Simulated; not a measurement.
The structure comes from a relaxation in the same program, started in the fluorite type, and has space group Fm-3m. Whether it is a known phase or the ground state wasn't checked.

Input and log of a run on TiBr2: DFT, PBE, all-electron PAW with datasets made for the crystal, scalar-relativistic.

```yaml
crystal:
  lattice:
    - [0.0, 3.2893114244, 3.2893114244]
    - [3.2893114244, 0.0, 3.2893114244]
    - [3.2893114244, 3.2893114244, 0.0]
  atoms:
    - { symbol: Ti, position: [0.0, 0.0, 0.0] }
    - { symbol: Br, position: [0.25, 0.25, 0.25] }
    - { symbol: Br, position: [0.75, 0.75, 0.75] }
kpoints:
  mp_grid: { grid: [12, 12, 12] }
  band_path:
    path:
      - [0.0, 0.0, 0.0]
      - [0.5, 0.0, 0.5]
      - [0.625, 0.25, 0.625]
      - [0.375, 0.375, 0.75]
      - [0.0, 0.0, 0.0]
      - [0.5, 0.5, 0.5]
      - [0.5, 0.25, 0.75]
      - [0.5, 0.0, 0.5]
    npoints: 8
scf:
  occupations: { method: fermi_dirac, width: 0.05 }
hamiltonian:
  xc: pbe
  pseudopotentials: { kind: all_electron, datasets: crystal }
output:
  forces: true
  stress: true
  eigenvalues: true
  efg: { contact_densities: true }
```

What the program printed:

```
hamiltonian.pseudopotentials.datasets: crystal makes datasets for this crystal and solves the spheres of its atoms anew in each pass: cutoff 200.0 eV, the density's 800.0 eV; for an error of 0.50 meV an atom under PBE, 1.5 meV for the cell; an energy difference from a run of another recipe may be off by several times the error for the cell, under r2SCAN by more, where some 0.1 meV an atom stays at smaller errors; Ti in spheres of 1.376 Å, 4 of its electrons in bands, 8 on its site; Br in spheres of 1.376 Å, 7 of its electrons in bands; only band paths and densities of states list, in semicore columns, the levels of the semicore shells that are solved separately: 3s of Ti, 3p of Ti
band count auto-derived: 15 (N_el = 18.0; filled up to band 9; 13 by the electrons, moments and atoms)
Engine: dft
Pseudopotentials: kind: all_electron
Pseudopotential: Ti, paw, valence charge 12, recommended cutoff 200 eV (normal), Koelling and Harmon's equation, gaussian nucleus
Pseudopotential: Br, paw, valence charge 7, recommended cutoff 200 eV (normal), Koelling and Harmon's equation, gaussian nucleus
Functional definition: PBE
  parameter kappa = 0.804
  parameter beta = 0.06672455060314922
  exchange = pbe_x(kappa = kappa, mu = beta*pi^2/3)
  correlation = pbe_c(beta = beta)
Crystal: 3 atoms, lattice volume = 71.178 Å³
Basis set: ecut = 200 eV, 459 PW (Γ), exchange–correlation on 48×48×48 points (8 copies of the dense FFT grid, shifted against one another)
Bands: 15, of which v1, the nominal top of the filled ones, is band 9 counted from 1 (8 counted from 0)
Symmetry: 48 space group operations
Space group: Fm-3m (ITA 225), of the structure as read, at distance tolerance 4.1e-5 Å
k-points: 72 of 1728
Non-local potential: Ti, projectors of the file, l = 0: 1, l = 1: 1, l = 2: 2
Non-local potential: Br, projectors of the file, l = 0: 2, l = 1: 1
PAW form: soft (Blöchl's): semilocal exchange-correlation on the pseudo side does not see the compensation charge
PAW one-centre angular grid: Ti, 590 points (default); XC on its mesh's 1951 points in the sphere
PAW one-centre angular grid: Br, 110 points (default); XC on its mesh's 1905 points in the sphere
Initial density: superposition of atomic densities (neutral atoms: chi_scale 0, normalization atom)
Initial wavefunctions: pseudopotential atomic-orbital guess
Functional: x = pbe(κ = 0.804, μ = 0.2195149727645171), c = pbe(β = 0.06672455060314922)
iter 1 solved again at ethr=1.88e-3 eV; its pass at ethr=1.00e-1 eV (dr2=3.39e-1 eV) is discarded
SCF iter   1: F=—  HF=-165085.205724 eV  |F-HF|=—  |Δ(HF+E_count)|=         —  Δρ=2.46e-2  dr2=2.64e-1  ethr=1.88e-3  ⟨swp⟩=3.6  Hψ=6617  notcnv=0
preconditioner: auto → Kerker (q_TF=auto, 2.170 Å⁻¹)  [metal: Δε(μ)=0.004 eV  Ē_g=8.901 eV  σ=0.050 eV  W_gap=0.02  n_scr=14 (ndim 8)  ℏωp=18.7 eV  f_vac=0.000  D(μ)=11.38/eV (n_scr^D=168)]
SCF iter   2: F=—  HF=-165085.238002 eV  |F-HF|=—  |Δ(HF+E_count)|=   3.23e-2  Δρ=1.53e-2  dr2=1.29e-1  ethr=1.47e-3  ⟨swp⟩=2.1  Hψ=2106  notcnv=0  defer=1
SCF iter   3: F=—  HF=-165085.231135 eV  |F-HF|=—  |Δ(HF+E_count)|=   6.87e-3  Δρ=3.99e-3  dr2=1.70e-2  ethr=7.19e-4  ⟨swp⟩=3.0  Hψ=2986  notcnv=0  defer=1
SCF iter   4: F=—  HF=-165085.235191 eV  |F-HF|=—  |Δ(HF+E_count)|=   4.06e-3  Δρ=1.72e-3  dr2=4.85e-3  ethr=9.46e-5  ⟨swp⟩=2.5  Hψ=2189  notcnv=0  defer=1
SCF iter   5: F=—  HF=-165085.236836 eV  |F-HF|=—  |Δ(HF+E_count)|=   1.64e-3  Δρ=1.08e-3  dr2=2.07e-3  ethr=2.69e-5  ⟨swp⟩=2.2  Hψ=2574  notcnv=0  defer=3
SCF iter   6: F=—  HF=-165085.238309 eV  |F-HF|=—  |Δ(HF+E_count)|=   1.47e-3  Δρ=3.96e-4  dr2=2.45e-4  ethr=1.15e-5  ⟨swp⟩=2.9  Hψ=2025  notcnv=0  defer=1
iter 7 solved again at ethr=9.37e-8 eV; its pass at ethr=1.36e-6 eV (dr2=1.69e-5 eV) is discarded
SCF iter   7: F=—  HF=-165085.238648 eV  |F-HF|=—  |Δ(HF+E_count)|=   3.39e-4  Δρ=1.36e-4  dr2=1.66e-5  ethr=9.37e-8  ⟨swp⟩=3.0  Hψ=4249  notcnv=0
SCF iter   8: F=—  HF=-165085.238755 eV  |F-HF|=—  |Δ(HF+E_count)|=   1.06e-4  Δρ=8.30e-5  dr2=7.44e-6  ethr=9.24e-8  ⟨swp⟩=3.3  Hψ=2372  notcnv=0
SCF iter   9: F=—  HF=-165085.238761 eV  |F-HF|=—  |Δ(HF+E_count)|=   6.28e-6  Δρ=1.15e-5  dr2=1.09e-7  ethr=4.13e-8  ⟨swp⟩=3.5  Hψ=2127  notcnv=0
SCF iter  10: F=-165085.238762 eV  HF=-165085.238762 eV  |F-HF|=1.06e-8  |Δ(HF+E_count)|=   6.31e-7  Δρ=6.09e-6  dr2=4.24e-8  ethr=6.07e-10  ⟨swp⟩=4.0  Hψ=2690  notcnv=0
SCF 1 converged in 10 iterations: F = -165085.238775 eV  dr2 = 4.24e-8
  Residual-converged pass: ⟨swp⟩=4.2  Hψ=2912  notcnv=0  max |occ|·‖R‖ = 6.2e-6 eV (tolerance 6.5e-6 eV)  dr2=4.51e-8  dr2_onsite=1.01e-8  max |Δocc| = 1.6e-9
  greatest PAW one-centre occupation: 0.910 electrons in one spin orbital (limit 2), on the Br atom at site 2 (counted from 0), in its partial waves of l = 0
NSCF: frozen V_eff on 57 k-points
SCF converged after 10 iterations
Free energy (F): -165085.238775 eV
Harris-Foulkes:  -165085.238775 eV  (|F-HF|=1.06e-8)
Internal energy: -165085.151413 eV  (E = F + TS)
E sigma→0 (E₀):  -165085.195094 eV
Entropy (-TS):   -0.087362 eV (-29.121 meV/atom)
Past the cutoff: the bands carry plane waves up to 1.75 times it, of which those up to 1.5 times it add -0.000391 eV an atom, each by itself; the spheres take 0.000295 eV an atom off the energy for waves past 1.75 times it
By the cutoff:   a pressure is off by up to 0.007 GPa (1.2 times the spheres' own share and the shells' term, over an atom's volume, and 0.004 GPa: a bound that held against runs at twice the plane waves)
Past the cutoffs: a stress includes 0.0024 GPa for waves and charges beyond them, in addition to the slope of what the spheres take
In the spheres:  the bands' charges fall short by 8.1e-6 e at most (sound up to 1e-3), those of shells solved beside the bands by 1.6e-6 e (sound up to 5e-4)
Fermi energy:    10.513573 eV
--- Per-component energies (eV) ---
  The terms above E_closure are by the made datasets' own strengths, without shells solved beside the bands.
--- Forces (eV/Å), atoms counted from 1 ---
  atom   1  Ti    -0.00000000     0.00000000    -0.00000000
  atom   2  Br     0.00000000     0.00000000    -0.00000000
  atom   3  Br     0.00000000     0.00000000    -0.00000000
  max |Σ_I F_I| component: 5.78e-18 eV/Å
--- Stress (GPa, compression-positive) ---
       -0.002950      -0.000000      -0.000000
        0.000000      -0.002950      -0.000000
        0.000000       0.000000      -0.002950
  P = ⅓ Tr σ = -0.0030 GPa (-0.030 kbar)
  It holds what live shells' own plane waves past their cutoff add
--- PAW observables at the nuclei: V_zz in 10²¹ V/m², potentials from the cell's mean, atoms counted from 1 ---
  atom   1  Ti V_zz =    +0.000000   η = 0.0000   by run symmetry: forbidden
            electrostatic potential = -2526.304782 V   contact ρ = 56822.157413 e/Å³
  atom   2  Br V_zz =    +0.000000   η = 0.0000   by run symmetry: forbidden
            electrostatic potential = -4908.516811 V   contact ρ = 293317.990108 e/Å³
  atom   3  Br V_zz =    +0.000000   η = 0.0000   by run symmetry: forbidden
            electrostatic potential = -4908.516811 V   contact ρ = 293317.990108 e/Å³
--- Band table (eV; the first three rows and the last of 72) ---
  k-point 0: bands = ["-7.0791", "-5.1756", "4.4290", "4.4290", "4.4290", "7.2840", "7.2840", "7.2840", "10.2150", "10.2150", "12.1793", "12.2001", "12.2001"]
  k-point 1: bands = ["-7.0465", "-5.2127", "4.4589", "4.4589", "4.4825", "7.1004", "7.1789", "7.1789", "10.2776", "10.2776", "11.9989", "12.1419", "12.1419"]
  k-point 2: bands = ["-6.9512", "-5.3187", "4.5470", "4.5470", "4.6252", "6.6656", "6.9101", "6.9101", "10.4053", "10.4053", "11.6125", "12.0354", "12.0354"]
  k-point 71: bands = ["-6.0889", "-6.0889", "3.3956", "3.6574", "5.5441", "5.5441", "7.3681", "8.0652", "10.5669", "10.6384", "11.1228", "11.1228", "11.7515"]
```

Cost: the run behind this (3 atoms in its input) took 20 s on one thread (processor not recorded). The program was a development build.
